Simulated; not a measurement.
Runs of the program on TaGe2. It takes space group P6/mmm (No. 191, hexagonal). Conventional cell: a = 4.329 Å, b = 4.329 Å, c = 3.041 Å, α = 90.00°, β = 90.00°, γ = 120.00°. Around Ta (site symmetry 6/mmm) lie 12 Ge at 2.93 Å and 2 Ta at 3.04 Å. Ge (site symmetry -6m2) has 3 Ge at 2.50 Å as nearest neighbours. The cell was built by a generator and needn't be a form met in nature.

| screening (1/Å) | gap on the mesh (eV) | pressure (GPa) |
| --- | --- | --- |
| 0.1 | none | 2.6 |
| 0.6 | none | (b) |
| 0.2 | none | (a) |
| 0.3 | none | 3.7 |
| 0.15 | none | 2.8 |

Alike in all rows: task single point; level HSE06 form with a typed share of exact exchange; potentials or basis built-in PAW; no spin polarisation; cell as given; k mesh 4 × 4 × 5; cutoff (eV) 420; smearing fermi-dirac 0.05 eV; the mesh is coarse, so values aren't converged.

Question: Estimate the missing entries.

Answer: (a) 3.1; (b) 5.4.

Caveats: all runs use coarse meshes; the PAW data sets come from PBE, with cores solved anew for the run's functional, which leaves a small shift of forces and pressure; the thresholds are loose for stress.

A k mesh can miss the band edges, and the runs leave out spin-orbit coupling on Ge, Ta.

A gap of «none» marks a metal or a gap under the smearing width.

Time and hardware: 5 timed runs behind this (inputs of 3 atoms) took 32 to 50 s of wall time each (median 38 s), on one NVIDIA H100 GPU, with 2 threads of AMD EPYC 7R13 (Zen 3). The hosts were shared, so the times are rough. The program was a development build.
